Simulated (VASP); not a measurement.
Crystal: Be3CdSe4.

```
Be Cd Se
1.0
    -2.55038    2.55038    5.06507
     2.55038   -2.55038    5.06507
     2.55038    2.55038   -5.06507
Be Cd Se
3 1 4
Direct
  0.25000 0.75000 0.50000
  0.50000 0.50000 0.00000
  0.75000 0.25000 0.50000
  0.00000 0.00000 0.00000
  0.00000 0.50000 0.50000
  0.25808 0.25808 0.00000
  0.50000 0.00000 0.50000
  0.74192 0.74192 0.00000
```

The cell was built by a generator and needn't be a form met in nature.

| Property | Result |
| --- | --- |
| Program | VASP 6.6.1 |
| Task | relaxation of cell and atoms |
| Functional | PBE |
| Potentials or basis | VASP PAW PBE potentials, release 64 (Be, Cd, Se) |
| Cutoff | 520 eV |
| k mesh | 4 × 4 × 4 |
| Occupations | gaussian, width 0.15 eV |
| Spin | no spin polarisation |

At the start: pressure 6.2 GPa; volume 16.47 Å³/atom.

Task: How do energy, volume and symmetry change on relaxing?

Result: Over 6 steps the energy falls by 55.8 meV/atom and the volume is 17.51 Å³/atom (+6.3 %); space group I4/mmm (No. 139, to 0.05 Å).

The path:
```csv
step,energy change (eV),largest force (eV/Å),pressure (GPa),volume (Å³)
1,0.0000,1.5938,6.21,131.78
2,-0.3176,0.7781,-2.11,144.34
3,-0.3190,0.8304,-1.73,143.36
4,-0.4087,0.4862,-0.79,141.75
5,-0.4434,0.1498,0.66,139.51
6,-0.4465,0.0262,0.25,140.05
```

Final structure:
```xyz
8
Lattice="-2.6221 2.6221 5.0924 2.6221 -2.6221 5.0924 2.6221 2.6221 -5.0924" Properties=species:S:1:pos:R:3 pbc="T T T"
Be    2.6221    0.0000    2.5462
Be    0.0000    0.0000    5.0924
Be    0.0000    2.6221    2.5462
Cd    0.0000    0.0000    0.0000
Se    2.6221    0.0000    0.0000
Se    0.0000    0.0000    2.8071
Se    0.0000    2.6221    0.0000
Se    0.0000    0.0000    7.3777
```

Caveat: the k mesh is coarse (spacing up to 0.44 Å⁻¹), so the values aren't converged.

Run time: the PBE cell relaxation behind this (8 atoms in its input) needed 27 s of wall time on 4 MPI ranks of Intel Xeon 6975P-C (Granite Rapids). Launch command: `mpirun -np 4 vasp_std > vasp.out`. The host was shared with other jobs, which can slow a run.
